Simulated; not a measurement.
An ordered 8-atom cell of Al4SbP3 on the wurtzite lattice (Pm), relaxed with r2SCAN. The symmetry is Pm (No. 6, monoclinic); conventional cell a = 6.552 Å, b = 3.982 Å, c = 6.906 Å, β = 90.0°, 22.52 Å³ an atom. P is surrounded by 4 Al at 2.40–2.43 Å; P is surrounded by 4 Al at 2.37–2.41 Å; P is surrounded by 4 Al at 2.34–2.42 Å; Sb is surrounded by 4 Al at 2.58–2.63 Å; Al is surrounded by 3 P at 2.39–2.40 Å and 1 Sb at 2.60 Å; Al is surrounded by 2 P at 2.34–2.37 Å and 2 Sb at 2.58 Å; Al is surrounded by 4 P at 2.41–2.43 Å; Al is surrounded by 3 P at 2.41–2.42 Å and 1 Sb at 2.63 Å.

```cif
data_structure
_symmetry_space_group_name_H-M 'Pm'
_symmetry_Int_Tables_number 6
_cell_length_a 6.5520
_cell_length_b 3.9823
_cell_length_c 6.9058
_cell_angle_alpha 90.000
_cell_angle_beta 90.027
_cell_angle_gamma 90.000
_cell_volume 180.19
loop_
_atom_site_label
_atom_site_type_symbol
_atom_site_symmetry_multiplicity
_atom_site_Wyckoff_symbol
_atom_site_fract_x
_atom_site_fract_y
_atom_site_fract_z
_atom_site_occupancy
P1 P 1 a 0.99670 0.00000 0.67446 1
P2 P 1 b 0.00077 0.50000 0.15959 1
P3 P 1 b 0.49850 0.50000 0.82985 1
Sb1 Sb 1 a 0.50563 0.00000 0.33656 1
Al1 Al 1 a 0.36269 0.00000 0.68842 1
Al2 Al 1 b 0.36187 0.50000 0.14333 1
Al3 Al 1 b 0.86745 0.50000 0.83364 1
Al4 Al 1 a 0.90640 0.00000 0.33413 1
```

4 runs of the program on this cell differ in the functional (and in the settings that go with it). Levels are in eV from each run's valence top; v1 is the last filled band, c1 the first empty one.

Run A, mean stress -0.3 GPa (compression positive):

| point | v5 | v3 | v1 | c1 | c2 | c3 |
| --- | --- | --- | --- | --- | --- | --- |
| Γ | -2.09 | -0.99 | 0.00 | 2.17 | 2.36 | 3.30 |
| Z | -4.37 | -3.01 | -2.40 | 3.01 | 3.22 | 5.12 |
| D | -3.35 | -2.80 | -1.40 | 2.07 | 2.32 | 3.76 |
| B | -2.72 | -1.90 | -0.28 | 2.76 | 2.96 | 3.94 |

Run B, mean stress 0.0 GPa (compression positive):

| point | v5 | v3 | v1 | c1 | c2 | c3 |
| --- | --- | --- | --- | --- | --- | --- |
| Γ | -1.99 | -0.96 | 0.00 | 1.16 | 1.42 | 2.32 |
| Z | -4.11 | -2.84 | -2.31 | 1.95 | 2.16 | 3.97 |
| D | -3.17 | -2.68 | -1.35 | 1.07 | 1.32 | 2.72 |
| B | -2.56 | -1.80 | -0.26 | 1.72 | 1.93 | 2.90 |

Run C, mean stress +1.3 GPa (compression positive):

| point | v5 | v3 | v1 | c1 | c2 | c3 |
| --- | --- | --- | --- | --- | --- | --- |
| Γ | -1.89 | -0.92 | 0.00 | 0.87 | 0.98 | 1.84 |
| Z | -3.97 | -2.72 | -2.23 | 1.71 | 1.90 | 3.60 |
| D | -3.03 | -2.61 | -1.29 | 0.78 | 1.03 | 2.37 |
| B | -2.45 | -1.71 | -0.25 | 1.40 | 1.60 | 2.44 |

Run D, mean stress -0.2 GPa (compression positive):

| point | v5 | v3 | v1 | c1 | c2 | c3 |
| --- | --- | --- | --- | --- | --- | --- |
| Γ | -2.07 | -0.98 | 0.00 | 1.49 | 1.68 | 2.61 |
| Z | -4.31 | -2.97 | -2.38 | 2.33 | 2.54 | 4.41 |
| D | -3.31 | -2.77 | -1.39 | 1.39 | 1.65 | 3.08 |
| B | -2.69 | -1.87 | -0.27 | 2.07 | 2.27 | 3.25 |

Question: Match the runs to PBE, r2SCAN, HSE06, PBE0.

Answer: A is PBE0, B is r2SCAN, C is PBE, D is HSE06. In order of the gap: PBE 0.78, r2SCAN 1.07, HSE06 1.39, PBE0 2.07 eV.

All values are calculated for a non-magnetic cell, which may be hypothetical.

Spin-orbit coupling is left out, which matters wherever the heavy atoms make up the band edges.

The program warns that its thresholds are loose for a hybrid's stress.

The meshes of the hybrids are coarse, so their gaps aren't converged to the digits shown.

Wall time of the runs with 8 atoms in the input: PBE band structure, 14 s; r2SCAN single point, 14 s; PBE relaxation, 40 s; r2SCAN relaxation, 57 s; HSE06 single point, 68 s; PBE0 single point, 69 s. They ran on 4 threads of Arm Neoverse V1. Launch command: `dft run input.yaml --threads 4 --pin off --max-ram 6451MiB --backend cpu --events-out ev --progress --plain --runs-dir out`. This isn't a like-for-like benchmark. The hosts were shared, so the times are rough. The program was a development build.
